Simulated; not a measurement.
# Structure search for NaAl3O

All numbers below come from DFT PBE, scalar-relativistic, plane waves, PAW. Settings: cutoff 420 eV, Γ-centred meshes spaced at most about 0.3 Å⁻¹, and about 0.25 Å⁻¹ or finer for metals (2π included), Gaussian smearing. Spin is collinear in cells that carry moments; the others ran without spin or lost their moments.

The zero of energy is the elements' standard structures at the same level (O₂ as a molecule); no fitted shifts are applied.

Temperature and zero-point effects are left out. Larger cells and other orderings weren't all tried, so the list isn't exhaustive. The magnetic state reached may not be the lowest.

Invented guesses were relaxed alike, and ends that match in structure, energy and magnetic state were merged. ΔE counts from the first row. Coordination counts Al or Na atoms around O (for each partner element, those within 1.25 times its shortest distance or 1.15 times the sum of covalent radii, where it is the nearest in units of that sum or under 1.3; the shortest distance is added where it exceeds 1.18 times the sum of covalent radii). The ends were matched against large subsets of the Crystallography Open Database and the Materials Project, so a missing match doesn't prove that a structure is unreported.

```json
{"#": "1", "reached from": "KNO3 type (R3m)", "type and space group": "R3m (No. 160)", "atoms": "5", "Å³/atom": "18.7", "coordination": "O 4", "ΔE (meV/atom)": "0", "gap on mesh (eV)": "0.00", "moments": "none", "in databases": "no match"}
{"#": "2", "reached from": "SrNiO3 type (Cmmm)", "type and space group": "Cmmm (No. 65)", "atoms": "5", "Å³/atom": "19.1", "coordination": "O 2", "ΔE (meV/atom)": "385", "gap on mesh (eV)": "0.00", "moments": "none", "in databases": "no match"}
{"#": "3", "reached from": "RbPdCl3 type (Pm-3m)", "type and space group": "antiperovskite, Pm-3m (No. 221)", "atoms": "5", "Å³/atom": "17.5", "coordination": "O 6 from 2.2 Å", "ΔE (meV/atom)": "494", "gap on mesh (eV)": "0.00", "moments": "none", "in databases": "no match"}
{"#": "4", "reached from": "random cell", "type and space group": "Pm-3m (No. 221)", "atoms": "5", "Å³/atom": "27.3", "coordination": "O 8 from 4.5 Å", "ΔE (meV/atom)": "2041", "gap on mesh (eV)": "0.00", "moments": "parallel, 0.5 μB", "in databases": "no match"}
```

The lowest: Space group R3m (No. 160), trigonal, a = 7.583 Å, c = 5.628 Å. Na is surrounded by 1 O at 2.16 Å, 3 Al at 2.81 Å and 6 Al at 3.27–3.36 Å; around Al lie 1 O at 1.85 Å, 1 Na at 2.81 Å, 6 Al at 2.98–3.03 Å and 2 Na at 3.27–3.36 Å; around O lie 3 Al at 1.85 Å and 1 Na at 2.16 Å. Its energy over the elements is −0.63 eV/atom. It lies below the elements, which doesn't yet make it stable against other compounds or structures. An observed structure of this formula, if there is one, may be missing.

Space group R3m:H (No. 160). a = 7.583 Å, b = 7.583 Å, c = 5.628 Å, α = 90.00°, β = 90.00°, γ = 120.00°
```csv
atom,site,symmetry,x,y,z
Na,3a,3m,0.0000,0.0000,0.9758
Al,9b,.m,0.1331,0.8669,0.4660
O,3a,3m,0.0000,0.0000,0.3601
```

The second: Space group Cmmm (No. 65), orthorhombic, a = 6.025 Å, b = 9.042 Å, c = 3.515 Å. Na is surrounded by 2 Al at 3.01 Å, 8 Al at 3.24 Å, 4 O at 3.49 Å and 2 Na at 3.51 Å; Al on a site of symmetry mmm is surrounded by 2 O at 1.76 Å, 2 Na at 3.01 Å, 8 Al at 3.24 Å and 2 Al at 3.51 Å; Al on a site of symmetry 2/m is surrounded by 2 O at 2.72 Å, 2 Al at 3.01 Å, 4 Al at 3.24 Å, 4 Na at 3.24 Å and 2 Al at 3.51 Å; O has 2 Al at 1.76 Å, 4 Al at 2.72 Å and 4 Na at 3.49 Å. Counting Al or Na atoms around O, the first has O 4 and the second has O 2. Cells relaxed within their symmetry can be saddle points.

Space group Cmmm (No. 65). a = 6.025 Å, b = 9.042 Å, c = 3.515 Å, α = 90.00°, β = 90.00°, γ = 90.00°
```tsv
atom	site	symmetry	x	y	z
Na	2c	mmm	0.5000	0.0000	0.5000
Al	2d	mmm	0.0000	0.0000	0.5000
Al	4e	..2/m	0.2500	0.7500	0.0000
O	2a	mmm	0.0000	0.0000	0.0000
```

Some types were kept out of the candidates beforehand, so the set may lack a known form.
